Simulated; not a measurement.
Crystal: WC.

```xyz
2
Lattice="1.6403 -2.1180 0.0000 1.6403 2.1180 0.0000 0.0000 0.0000 4.3094" Properties=species:S:1:pos:R:3 pbc="T T T"
W     1.6403    0.0000    2.1547
C     0.0000    0.0000    0.0000
```

The cell was built by a generator and needn't be a form met in nature.

| Item | Value |
| --- | --- |
| Program | unnamed code |
| Task | relaxation of cell and atoms |
| Functional | BLYP |
| Dispersion | D3(BJ) |
| Potentials or basis | built-in PAW |
| Cutoff | 420 eV (not typed: the program's choice for these potentials) |
| k mesh | 10 × 10 × 6 |
| Occupations | fermi-dirac, width 0.05 eV |
| Spin | no spin polarisation |

At the start: volume 14.97 Å³/atom.

Where does the relaxation end?

It ends after 20 steps and the volume is 11.66 Å³/atom (-22.1 %); space group Cmmm (No. 65, to 0.05 Å).

Step by step:
```
step  energy change (eV)  largest force (eV/Å)  volume (Å³)
   1              0.0000                0.0000        29.94
   2             -0.7154                0.0000        27.60
   3             -1.3366                0.0000        25.77
   4             -2.0798                0.0000        24.40
   5             -2.7639                0.0000        23.08
   6             -3.3019                0.0000        21.97
   7             -3.6690                0.0000        21.42
   8             -3.7698                0.0000        22.33
   9             -3.8147                0.0000        22.60
  10             -3.8183                0.0000        23.03
  11             -3.8189                0.0000        22.94
  12             -3.8189                0.0000        22.94
  13             -3.8390                0.0000        22.94
  14             -3.8422                0.0000        23.14
  15             -3.8427                0.0000        23.27
  16             -3.8427                0.0000        23.30
  17             -3.8427                0.0000        23.30
  18             -3.8434                0.0000        23.30
  19             -3.8433                0.0000        23.32
  20             -3.8434                0.0000        23.32
```

Final structure:
```
W C
1.0
     1.46933   -2.63173    0.00000
     1.46933    2.63173    0.00000
     0.00000    0.00000    3.01473
W C
1 1
Direct
  0.50000 0.50000 0.50000
  0.00000 0.00000 0.00000
```

Caveat: the volume moved by over 15 %; the plane-wave basis is chosen anew once the cell has moved, so the energies of steps on either side of that aren't comparable; pairwise dispersion overbinds metals, which lowers pressure and volume; the PAW data sets come from PBE, with cores solved anew for the run's functional, which leaves a small shift of forces and pressure.

Timing: the BLYP+D3(BJ) cell relaxation behind this (2 atoms in its input) needed 14 s (wall time) on 2 threads of Intel Xeon 6975P-C (Granite Rapids), with a peak memory of 0.38 GiB. The command was `dft run input.yaml --threads 2 --pin off --max-ram 5632MiB --backend cpu --events-out ev --progress --plain --runs-dir out`. The host was shared with other jobs. The program was a development build.
